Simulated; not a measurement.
**What a trial cell of Ga₄As₃P relaxes into**

The calculation used DFT PBE, scalar-relativistic, plane waves, PAW. Cutoff 420 eV, Gaussian smearing, Γ-centred meshes. Cell and atoms relax first on a coarse mesh, the cell is then made exact in the group found at 0.06 to 0.08 Å, and last on a converged mesh; the steps can't lower the symmetry of their start. No spin polarisation.

The guess for Ga₄As₃P was proposed by analogy with related compounds (I-42m, No. 121). Its size is a guess.

```yaml
crystal:
  lattice:
    - [-2.80000, 2.80000, 5.60000]
    - [2.80000, -2.80000, 5.60000]
    - [2.80000, 2.80000, -5.60000]
  atoms:
    - { symbol: Ga, position: [0.12200, 0.12200, 0.49000] }
    - { symbol: Ga, position: [0.63200, 0.63200, 0.51000] }
    - { symbol: Ga, position: [0.36800, 0.87800, 0.00000] }
    - { symbol: Ga, position: [0.87800, 0.36800, 0.00000] }
    - { symbol: P, position: [0.00000, 0.00000, 0.00000] }
    - { symbol: As, position: [0.25000, 0.75000, 0.50000] }
    - { symbol: As, position: [0.75000, 0.25000, 0.50000] }
    - { symbol: As, position: [0.50000, 0.50000, 0.00000] }
```

Formation energies are uncorrected and refer to the elements' standard structures at the same level. The references include black phosphorus.

Q: Describe the relaxed structure.

A: The symmetry stays I-42m (No. 121). The volume per atom grows by 4.5 %, from 22.0 to 23.0 Å³. The shortest distance goes from 2.38 Å (Ga–P) to 2.40 Å (Ga–P). Conventional cell: a = 5.684 Å, c = 11.365 Å. Around Ga lie 1 P at 2.40 Å and 3 As at 2.48–2.49 Å; P has 4 Ga at 2.40 Å; around As on a site of symmetry -4 lie 4 Ga at 2.48 Å; As on a site of symmetry -42m has 4 Ga at 2.49 Å.

Space group I-42m (No. 121). a = 5.684 Å, b = 5.684 Å, c = 11.365 Å, α = 90.00°, β = 90.00°, γ = 90.00°
```csv
atom,site,symmetry,x,y,z
Ga,8i,..m,0.7434,0.7434,0.3773
P,2a,-42m,0.0000,0.0000,0.0000
As,4d,-4..,0.5000,0.0000,0.2500
As,2b,-42m,0.5000,0.5000,0.0000
```

Q: How does it come out in energy, and is it a metal?

A:

| Property | Result |
| --- | --- |
| Formation energy | −0.368 eV/atom |
| Gap on the 10×10×10 mesh of the 8-atom cell | 0.50 eV |

It lies below the elements, which doesn't yet make it stable against other compounds or structures.

The last run used Gaussian smearing of 0.02 eV. Kohn–Sham gaps at this level usually fall short of measured ones. The reference forms of As and P are held partly by dispersion forces, which this level lacks. A later test with randomly moved atoms came back to the same energy, though modes that don't fit the test's cell weren't probed.

Timing: of two of the runs behind this (PBE cell relaxation; inputs of 8 atoms), the shorter took 38 s of wall time and the longer 6.7 min, on one thread of Intel Xeon Platinum 8259CL (Skylake/Cascade Lake). Launch command: `dft run input.yaml --threads 1 --pin off --max-ram 2560MiB --backend cpu --events-out ev --progress --plain --runs-dir out`. The hosts were shared with other jobs. The program was a development build.
